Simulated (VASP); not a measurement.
# SiN: single point with LDA

Crystal: SiN.

```
N Si
1.0
    -0.07139    2.09195    2.05841
     2.04906   -0.02296    2.00998
     1.99783    1.99229    0.02827
N Si
1 1
Direct
  0.48406 0.51426 0.49925
  0.00753 0.99576 0.99314
```

The cell was built by a generator and needn't be a form met in nature.

| Item | Value |
| --- | --- |
| Program | VASP 6.6.1 |
| Task | single point |
| Functional | LDA |
| Potentials or basis | VASP PAW LDA potentials, release 64 (N, Si) |
| Cutoff | 520 eV |
| k mesh | 7 × 7 × 8 |
| Occupations | tetrahedron |
| Spin | no spin polarisation |

```yaml
Pressure: 17.5 GPa
Largest_force: 0.298 eV/Å
Band_gap_on_the_k_mesh: none (metal or under the smearing width)
```

Forces on the atoms (eV/Å):
```
N    0.224 -0.191 -0.047
Si  -0.224  0.191  0.047
```

Stress tensor (GPa, compression positive):
```
16.23 -0.50  1.08
-0.50 17.99 -0.88
 1.08 -0.88 18.25
```

Levels at points of the mesh, in eV from the Fermi level:
```csv
k point,band 1,band 2,band 3,band 4,band 5,band 6,band 7,band 8
"(0.00, 0.00, 0.00)",-22.37,-5.41,-4.86,-4.35,-1.44,5.92,7.09,7.86
"(0.00, 0.00, 0.50)",-18.51,-13.67,-6.10,-5.74,-0.41,2.28,3.00,5.00
```

Wall time 21 s on 1 thread of Intel(R) Xeon(R) Platinum 8488C (Sapphire Rapids) (shared host), peak memory 0.15 GiB.

Caveat: the k mesh is coarse (spacing up to 0.38 Å⁻¹), so the values aren't converged; so large a pressure means that the cell lies far from this level's equilibrium, or that cutoff or potentials fall short; tetrahedron occupations give inexact forces and stress in metals.
